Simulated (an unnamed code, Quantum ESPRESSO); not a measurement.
## RbBr (Pm-3m): phonons by linear response

Aim: the phonon dispersion of RbBr (Pm-3m), checked by a second program.

Calculated with Quantum ESPRESSO 7.5; DFT LDA, scalar-relativistic, plane waves, JTH PAW pseudopotentials.

This is a report of a sequence of runs, with most program output left out.

**1. The starting structure**

Symmetry: Pm-3m, No. 221, cubic system. Conventional cell: a = 4.126 Å, b = 4.126 Å, c = 4.126 Å, α = 90.00°, β = 90.00°, γ = 90.00°. Rb has 8 Br at 3.57 Å nearest. Nearest to Br lie 8 Rb at 3.57 Å. Farther neighbours and most contacts between anions are not listed.

**2. A probe with smearing**

Before anything dear is run, a loose run with smearing shows whether this is a metal and how far the cell is from rest.

probe.in

```
&control
   calculation = 'scf'
   prefix = 'x'
   outdir = './tmp'
   pseudo_dir = './pseudo'
   tprnfor = .true.
   tstress = .true.
   verbosity = 'high'
/
&system
   ibrav = 1
   celldm(1) = 7.79715607
   nat = 2
   ntyp = 2
   ecutwfc = 40.0
   ecutrho = 200.0
   occupations = 'smearing'
   smearing = 'gaussian'
   degauss = 0.01
/
&electrons
   conv_thr = 1.0d-07
   mixing_beta = 0.7
   electron_maxstep = 100
/
ATOMIC_SPECIES
 Rb     85.4678  Rb.upf
 Br     79.9040  Br.upf
ATOMIC_POSITIONS crystal
 Rb     0.000000000   0.000000000   0.000000000
 Br     0.500000000   0.500000000   0.500000000
K_POINTS automatic
 4 4 4 0 0 0
```

Command:

```sh
$ OMP_NUM_THREADS=1 mpirun -n 2 pw.x -nk 2 -in probe.in > probe.out
```

It took 2.7 s on 2 MPI ranks of Arm Neoverse V1, shared host.

Numbers from this step:

- volume per atom: 35.12 Å³
- pressure: -1.845 GPa
- gap on the k-mesh: 3.656 eV

A gap of 3.7 eV opens on this mesh, so the crystal is taken as an insulator; the start stands at -1.8 GPa.

**3. Relaxation**

Frequencies change by per cents with a per cent of volume, so the structure is first brought to rest at this level of theory.

relax.in

```
&control
   calculation = 'vc-relax'
   prefix = 'x'
   outdir = './tmp'
   pseudo_dir = './pseudo'
   tprnfor = .true.
   tstress = .true.
   forc_conv_thr = 2.0d-05
   etot_conv_thr = 1.0d-07
   nstep = 40
/
&system
   ibrav = 1
   celldm(1) = 7.79715607
   nat = 2
   ntyp = 2
   ecutwfc = 40.0
   ecutrho = 200.0
   occupations = 'fixed'
   nbnd = 10
/
&electrons
   conv_thr = 1.0d-11
   mixing_beta = 0.7
   electron_maxstep = 100
/
&ions
/
&cell
   press_conv_thr = 0.1
/
ATOMIC_SPECIES
 Rb     85.4678  Rb.upf
 Br     79.9040  Br.upf
ATOMIC_POSITIONS crystal
 Rb     0.000000000   0.000000000   0.000000000
 Br     0.500000000   0.500000000   0.500000000
K_POINTS automatic
 6 6 6 0 0 0
```

Command:

```sh
$ OMP_NUM_THREADS=1 mpirun -n 2 pw.x -nk 2 -in relax.in > relax.out
```

Elapsed: 27 s, on 2 MPI ranks; 53 s of CPU time.

Relaxation path:

```
step  energy less that of the first step (eV)  largest force (eV/Å)  pressure (GPa)  volume (Å³)
   1                                   0.0000                0.0000           -1.86        70.24
   2                                  -0.0075                0.0000           -1.74        69.58
   3                                  -0.0176                0.0000           -1.55        68.59
   4                                  -0.0303                0.0000           -1.22        67.13
   5                                  -0.0430                0.0000           -0.65        64.97
   6                                  -0.0472                0.0000            0.11        62.67
   7                                  -0.0473                0.0000           -0.01        62.98
   8                                  -0.0473                0.0000            0.00        62.96
   9                                  -0.0469                0.0000            0.00        62.96
```

```csv
"conventional cell, symmetrised",before,after,change
a (Å),4.126,3.978,-3.6 %
b (Å),4.126,3.978,-3.6 %
c (Å),4.126,3.978,-3.6 %
volume (Å³/atom),35.12,31.48,-10.4 %
```

The relaxed structure:

```cif
data_structure
_symmetry_space_group_name_H-M 'P 1'
_symmetry_Int_Tables_number 1
_cell_length_a 3.9783
_cell_length_b 3.9783
_cell_length_c 3.9783
_cell_angle_alpha 90.000
_cell_angle_beta 90.000
_cell_angle_gamma 90.000
_cell_volume 62.96
loop_
_atom_site_label
_atom_site_type_symbol
_atom_site_fract_x
_atom_site_fract_y
_atom_site_fract_z
_atom_site_occupancy
Rb1 Rb 0.00000 0.00000 0.00000 1
Br2 Br 0.50000 0.50000 0.50000 1
```

The last row of the table of steps is pw.x's closing run on a basis chosen anew for the final cell, so its energy can jump.

Read from the output:

```yaml
volume_per_atom: 31.48 Å³
pressure: 0.003000 GPa
gap_on_the_k_mesh: 4.059 eV
```

The volume changes by -10.4 % from the cell with which this run began.

**4. Ground state**

The response is built on this ground state, so it is converged far tighter than an energy would need. With a gap, occupations are fixed, which also allows the response to an electric field.

scf.in

```
&control
   calculation = 'scf'
   prefix = 'x'
   outdir = './tmp'
   pseudo_dir = './pseudo'
   tprnfor = .true.
   tstress = .true.
/
&system
   ibrav = 1
   celldm(1) = 7.51782792
   nat = 2
   ntyp = 2
   ecutwfc = 40.0
   ecutrho = 200.0
   occupations = 'fixed'
   nbnd = 10
/
&electrons
   conv_thr = 1.0d-12
   mixing_beta = 0.7
   electron_maxstep = 100
/
ATOMIC_SPECIES
 Rb     85.4678  Rb.upf
 Br     79.9040  Br.upf
ATOMIC_POSITIONS crystal
 Rb     0.000000000   0.000000000   0.000000000
 Br     0.500000000   0.500000000   0.500000000
K_POINTS automatic
 6 6 6 0 0 0
```

Command:

```sh
$ OMP_NUM_THREADS=1 mpirun -n 2 pw.x -nk 2 -in scf.in > scf.out
```

Run time: 4.5 s. Hardware: 2 MPI ranks.

The cell stands at 0.0030 GPa, close enough for phonons.

**5. Linear response on the mesh**

Linear response treats each wavevector in the unit cell, with no supercell; the 2×2×2 mesh fixes the range of the force constants to be had.

ph.in

```
phonons
&inputph
   prefix = 'x'
   outdir = './tmp'
   fildyn = 'x.dyn'
   tr2_ph = 1.0d-18
   epsil = .true.
   ldisp = .true.
   nq1 = 2
   nq2 = 2
   nq3 = 2
/
```

Command:

```sh
$ OMP_NUM_THREADS=1 mpirun -n 2 ph.x -nk 2 -in ph.in > ph.out
```

Elapsed: 3.4 min, on 2 MPI ranks.

This step gave:

```
miss of the charge sum rule                                        : 0.002100 e
largest acoustic frequency at the zone centre before the sum rule  : 2.63 cm⁻¹
highest optical zone-centre mode (no LO-TO term)                   : 88.85 cm⁻¹
lowest optical zone-centre mode                                    : 88.85 cm⁻¹
mean high-frequency dielectric constant                            : 3.148
largest Born charge in size (third of the trace)                   : 1.225 e
lowest mode on the q mesh (acoustic ones at the zone centre apart) : 53.92 cm⁻¹
```

Frequencies (cm⁻¹) at each irreducible wavevector; negative means imaginary. Frequencies by wavevector:

| q (fractions) | star | mode 1 | mode 2 | mode 3 | mode 4 | mode 5 | mode 6 |
| --- | --- | --- | --- | --- | --- | --- | --- |
| 0 0 0 | 1 | 2.63 | 2.63 | 2.63 | 88.85 | 88.85 | 88.85 |
| 0 0 -0.5 | 3 | 57.85 | 57.85 | 64.86 | 64.86 | 103.8 | 104.2 |
| 0 -0.5 -0.5 | 3 | 53.92 | 59.01 | 64.72 | 64.72 | 105 | 105 |
| -0.5 -0.5 -0.5 | 1 | 79.93 | 79.93 | 79.93 | 91.7 | 91.7 | 91.7 |

Optical modes; normalised displacements of the dynamical-matrix file. The modes at Γ (shares of kinetic energy by element, %):

```
mode  frequency (cm⁻¹)  symmetry  Rb %  Br %
   1              88.8       T1u    48    52
   2              88.8       T1u    48    52
   3              88.8       T1u    48    52
```

Displacements in mode 2 (88.8 cm⁻¹), the largest set to 1:
```
Rb1  0.00  0.00 -0.93
Br2  0.00  0.00  1.00
```

Born charge (rows field, columns displacement), before the sum rule (e), principal values of the symmetric part by kind of site:

```
atom  atoms with these values    low  middle   high   mean
 Rb1                        1   1.22    1.22   1.22   1.22
 Br2                        1  -1.22   -1.22  -1.22  -1.22
```

In full for Br2:

```
-1.22  0.00  0.00
 0.00 -1.22  0.00
 0.00  0.00 -1.22
```

High-frequency dielectric tensor:

```
3.15 0.00 0.00
0.00 3.15 0.00
0.00 0.00 3.15
```

The acoustic modes at Γ come out as far as 2.6 cm⁻¹ from zero, where they should vanish, a small numerical error; the Born charges miss their sum rule by 0.0021 e, which is good.

**6. Force constants in real space**

The dynamical matrices of the mesh are Fourier-transformed to force constants in real space, after the long-range dipole part is taken out.

q2r.in

```
&input
   fildyn = 'x.dyn'
   zasr = 'crystal'
   flfrc = 'x.fc'
/
```

Command:

```sh
$ q2r.x < q2r.in > q2r.out
```

Wall time 0.46 s (1 thread).

**7. Dispersion**

From the force constants any wavevector is cheap; points of the mesh come back as solved, but for the sum rule and, in polar crystals, the LO-TO term at Γ; the rest is interpolation.

matdyn.in

```
&input
   asr = 'crystal'
   flfrc = 'x.fc'
   flfrq = 'x.freq'
   flvec = 'x.modes'
   q_in_band_form = .true.
   q_in_cryst_coord = .true.
/
8
  0.0000000   0.0000000   0.0000000  12  ! GAMMA
  0.0000000   0.5000000   0.0000000  12  ! X
  0.5000000   0.5000000   0.0000000  12  ! M
  0.0000000   0.0000000   0.0000000  12  ! GAMMA
  0.5000000   0.5000000   0.5000000  12  ! R
  0.0000000   0.5000000   0.0000000   1  ! X
  0.5000000   0.5000000   0.5000000  12  ! R
  0.5000000   0.5000000   0.0000000   1  ! M
```

Command:

```sh
$ matdyn.x -in matdyn.in > matdyn.out
```

The job ended after 0.53 s (1 thread).

This step gave:

```
lowest frequency on the path : 0 cm⁻¹
```

Matdyn.x, sum rule crystal. Phonon branches along the path, in cm⁻¹:

```csv
point,branch 1,branch 2,branch 3,branch 4,branch 5,branch 6
Γ,0,0,0,89,89,130
halfway,32,32,61,82,82,125
X,58,58,65,65,104,104
halfway,56,62,66,72,99,102
M,54,59,65,65,105,105
halfway,41,46,75,77,98,104
Γ,0,0,0,89,89,130
halfway,53,53,83,90,91,91
R,80,80,80,92,92,92
halfway,65,68,69,77,96,100
X,58,58,65,65,104,104
jump to R,80,80,80,92,92,92
halfway,68,70,70,77,100,100
M,54,59,65,65,105,105
```

All branches are real along the path.

**8. Sums over the zone**

Sums over the zone need many more wavevectors than were solved, so the interpolation is sampled on a dense mesh.

matdyn.in

```
&input
   asr = 'crystal'
   flfrc = 'x.fc'
   dos = .true.
   fldos = 'x.dos'
   nk1 = 11
   nk2 = 11
   nk3 = 11
   deltaE = 1.0
/
```

Command:

```sh
$ matdyn.x -in matdyn.in > matdyn.out
```

Run time: 0.95 s. Hardware: 1 thread.

Read from the output:

| Quantity | Value |
| --- | --- |
| share of modes beyond 3i cm⁻¹ on the dense interpolated mesh | 0 |
| zero-point energy per atom | 14.1 meV |
| heat capacity at 300 K | 24.65 J/(mol atoms K) |
| vibrational entropy at 300 K | 51.42 J/(mol atoms K) |

The phonon density of states has structure finer than the step of the table below, so its rows give means over 2.5 cm⁻¹, whole bins alone (the curve runs from 0 to 130 cm⁻¹). Peaks (cm⁻¹: height): total 56.00: 0.104, 64.00: 0.127, 71.00: 0.139, 81.00: 0.0914, 97.00: 0.152, 102.00: 0.135; Br 71.00: 0.0699, 97.00: 0.0882, 102.00: 0.0859; Rb 56.00: 0.0790, 64.00: 0.0783, 73.00: 0.0695, 82.00: 0.0452, 97.00: 0.0640, 102.00: 0.0486.

Tetrahedra. The phonon density of states by wavenumber; means over each step; values in 1/cm⁻¹/cell:

| wavenumber (cm⁻¹) | total | Br | Rb |
| --- | --- | --- | --- |
| 2.5 | 4.1e-5 | 2.2e-5 | 2.2e-5 |
| 5.0 | 1.6e-4 | 7.4e-5 | 8.1e-5 |
| 7.5 | 3.4e-4 | 1.6e-4 | 1.8e-4 |
| 10.0 | 6.1e-4 | 2.9e-4 | 3.1e-4 |
| 12.5 | 0.00115 | 5.5e-4 | 6.0e-4 |
| 15.0 | 0.00218 | 0.00104 | 0.00113 |
| 17.5 | 0.00310 | 0.00148 | 0.00162 |
| 20.0 | 0.00411 | 0.00195 | 0.00216 |
| 22.5 | 0.00550 | 0.00260 | 0.00289 |
| 25.0 | 0.00723 | 0.00340 | 0.00382 |
| 27.5 | 0.00915 | 0.00428 | 0.00487 |
| 30.0 | 0.0114 | 0.00530 | 0.00611 |
| 32.5 | 0.0137 | 0.00629 | 0.00738 |
| 35.0 | 0.0164 | 0.00748 | 0.00896 |
| 37.5 | 0.0200 | 0.00897 | 0.0110 |
| 40.0 | 0.0239 | 0.0105 | 0.0133 |
| 42.5 | 0.0282 | 0.0122 | 0.0160 |
| 45.0 | 0.0335 | 0.0141 | 0.0194 |
| 47.5 | 0.0404 | 0.0164 | 0.0240 |
| 50.0 | 0.0492 | 0.0187 | 0.0305 |
| 52.5 | 0.0631 | 0.0209 | 0.0422 |
| 55.0 | 0.0944 | 0.0239 | 0.0705 |
| 57.5 | 0.0839 | 0.0230 | 0.0609 |
| 60.0 | 0.0820 | 0.0295 | 0.0524 |
| 62.5 | 0.0960 | 0.0404 | 0.0556 |
| 65.0 | 0.108 | 0.0466 | 0.0613 |
| 67.5 | 0.110 | 0.0555 | 0.0544 |
| 70.0 | 0.125 | 0.0638 | 0.0612 |
| 72.5 | 0.136 | 0.0671 | 0.0689 |
| 75.0 | 0.115 | 0.0578 | 0.0570 |
| 77.5 | 0.0748 | 0.0378 | 0.0370 |
| 80.0 | 0.0782 | 0.0410 | 0.0372 |
| 82.5 | 0.0885 | 0.0445 | 0.0440 |
| 85.0 | 0.0688 | 0.0386 | 0.0302 |
| 87.5 | 0.0514 | 0.0317 | 0.0198 |
| 90.0 | 0.0605 | 0.0363 | 0.0241 |
| 92.5 | 0.0738 | 0.0467 | 0.0271 |
| 95.0 | 0.0992 | 0.0603 | 0.0389 |
| 97.5 | 0.123 | 0.0742 | 0.0490 |
| 100.0 | 0.107 | 0.0698 | 0.0375 |
| 102.5 | 0.119 | 0.0755 | 0.0434 |
| 105.0 | 0.0472 | 0.0285 | 0.0186 |
| 107.5 | 0.0274 | 0.0155 | 0.0119 |
| 110.0 | 0.0198 | 0.0109 | 0.00895 |
| 112.5 | 0.0159 | 0.00856 | 0.00735 |
| 115.0 | 0.0134 | 0.00710 | 0.00628 |
| 117.5 | 0.0115 | 0.00607 | 0.00548 |
| 120.0 | 0.00974 | 0.00509 | 0.00465 |
| 122.5 | 0.00818 | 0.00426 | 0.00392 |
| 125.0 | 0.00581 | 0.00302 | 0.00280 |
| 127.5 | 0.00313 | 0.00162 | 0.00151 |

Harmonic thermodynamic functions per atom, summed over the density of states scaled to three modes an atom; melting is ignored. Thermodynamic functions:

```
T (K)  F_vib (meV/atom)  S (J/mol-atom/K)  C_V (J/mol-atom/K)
    0              14.1                 0                   0
   50             12.14             11.19               16.94
  100              2.47             25.15               22.48
  200            -32.93             41.49               24.29
  300            -81.42             51.42               24.65
  400            -138.6             58.53               24.78
  500            -202.2             64.07               24.84
  600              -271              68.6               24.87
  700            -344.2             72.44               24.89
  800              -421             75.76                24.9
  900            -501.1             78.69               24.91
 1000              -584             81.32               24.91
```

At 300 K the heat capacity has reached 99 % of the Dulong-Petit value.

**9. Zone-centre analysis**

A rigid shift of the crystal must cost nothing, but grids and finite bases break this; the acoustic sum rule is imposed before the matrix is diagonalised again. With Born charges the intensities follow, and the static dielectric tensor.

dynmat.in

```
&input
   fildyn = 'x.dyn1'
   asr = 'simple'
   lperm = .true.
/
```

Command:

```sh
$ dynmat.x -in dynmat.in > dynmat.out
```

Wall time 0.45 s (1 thread).

This step gave:

| Property | Result |
| --- | --- |
| highest optical zone-centre mode (no LO-TO term) | 88.81 cm⁻¹ |
| lowest optical zone-centre mode | 88.81 cm⁻¹ |
| mean static dielectric constant | 6.740 |

Zone-centre frequencies as printed; negative means imaginary. Modes:

| mode | frequency (cm⁻¹) |
| --- | --- |
| 1 | 0 |
| 2 | 0 |
| 3 | 0 |
| 4 | 88.81 |
| 5 | 88.81 |
| 6 | 88.81 |

Degenerate modes summed, no LO-TO term. Infrared lines, with heights relative to the strongest:

```
position (cm⁻¹)  lines merged  label  IR intensity, relative
             89             3    T1u                     100
```

Static dielectric tensor (ions relaxed, fixed cell):

```
6.74 0.00 0.00
0.00 6.74 0.00
0.00 0.00 6.74
```

The rule moves no optical mode by more than 0.1 cm⁻¹.

**10. Sum rules set otherwise (asr no)**

Without the rule the raw error of the acoustic modes shows.

dynmat.in

```
&input
   fildyn = 'x.dyn1'
   asr = 'no'
   lperm = .true.
/
```

Command:

```sh
$ dynmat.x -in dynmat.in > dynmat.out
```

It took 0.45 s on 1 thread.

Numbers from this step:

| Property | Result |
| --- | --- |
| highest optical zone-centre mode (no LO-TO term) | 88.85 cm⁻¹ |
| lowest optical zone-centre mode | 88.85 cm⁻¹ |
| mean static dielectric constant | 6.737 |

Zone-centre frequencies as printed; negative means imaginary. Modes:

```csv
mode,frequency (cm⁻¹)
1,2.63
2,2.63
3,2.63
4,88.85
5,88.85
6,88.85
```

Against the first rule no mode moves by more than 2.7 cm⁻¹.

**11. Sum rules set otherwise: a sum rule for molecules or wires on a crystal**

This rule also removes rotations, which suits molecules and not a crystal; it is tried to see the harm.

dynmat.in

```
&input
   fildyn = 'x.dyn1'
   asr = 'zero-dim'
   lperm = .true.
/
```

Command:

```sh
$ dynmat.x -in dynmat.in > dynmat.out
```

Run time: 0.45 s. Hardware: 1 thread.

The run ended normally, but on settings that are not sound.

The fault: a sum rule for molecules or wires on a crystal; 2 optical modes are projected out to zero frequency, as if they were rotations, and the static dielectric tensor is spoilt.

For a crystal the rule has to be 'simple' or 'crystal'.

Zone-centre frequencies as printed; negative means imaginary. Modes:

| mode | frequency (cm⁻¹) |
| --- | --- |
| 1 | 0 |
| 2 | 0 |
| 3 | 0 |
| 4 | 0 |
| 5 | 0 |
| 6 | 88.85 |

**12. Modes along a direction of q (1 0 0)**

A longitudinal polar mode sets up a macroscopic field that stiffens it; the term hangs on the direction from which q goes to zero.

dynmat.in

```
&input
   fildyn = 'x.dyn1'
   asr = 'simple'
   q(1) = 1.0
   q(2) = 0.0
   q(3) = 0.0
/
```

Command:

```sh
$ dynmat.x -in dynmat.in > dynmat.out
```

Run time: 0.45 s. Hardware: 1 thread.

Read from the output:

- highest mode moved by the LO-TO term: 129.9 cm⁻¹

Zone-centre frequencies as printed; negative means imaginary. Modes:

| mode | frequency (cm⁻¹) |
| --- | --- |
| 1 | 0 |
| 2 | 0 |
| 3 | 0 |
| 4 | 88.81 |
| 5 | 88.81 |
| 6 | 129.9 |

The field moves one mode, from 89 to 130 cm⁻¹; the others stay.

**13. The dispersion under another sum rule (asr no)**

The sum rule corrects the force constants themselves, so it can shift branches at any wavevector, low ones most.

matdyn.in

```
&input
   asr = 'no'
   flfrc = 'x.fc'
   flfrq = 'x.freq'
   flvec = 'x.modes'
   q_in_band_form = .true.
   q_in_cryst_coord = .true.
/
8
  0.0000000   0.0000000   0.0000000   8  ! GAMMA
  0.0000000   0.5000000   0.0000000   8  ! X
  0.5000000   0.5000000   0.0000000   8  ! M
  0.0000000   0.0000000   0.0000000   8  ! GAMMA
  0.5000000   0.5000000   0.5000000   8  ! R
  0.0000000   0.5000000   0.0000000   1  ! X
  0.5000000   0.5000000   0.5000000   8  ! R
  0.5000000   0.5000000   0.0000000   1  ! M
```

Command:

```sh
$ matdyn.x -in matdyn.in > matdyn.out
```

It took 0.5 s on 1 thread.

This step gave:

```
lowest frequency on the path : 2.627 cm⁻¹
```

At the labelled points the branches move by no more than 2.7 cm⁻¹.

[end of part 1 of 2]

[Host names and launcher messages were left out of these logs when they were recorded.]

[Logs are printed without paths, hosts, clocks, repeated set-up lines and the standing remarks that a program may print on its own settings, such as how far it seeks lower states.]

[Hosts, paths, dates, database ids (printed as entryN), source tags and the programs' standing remarks are cut or masked in the printed files.]
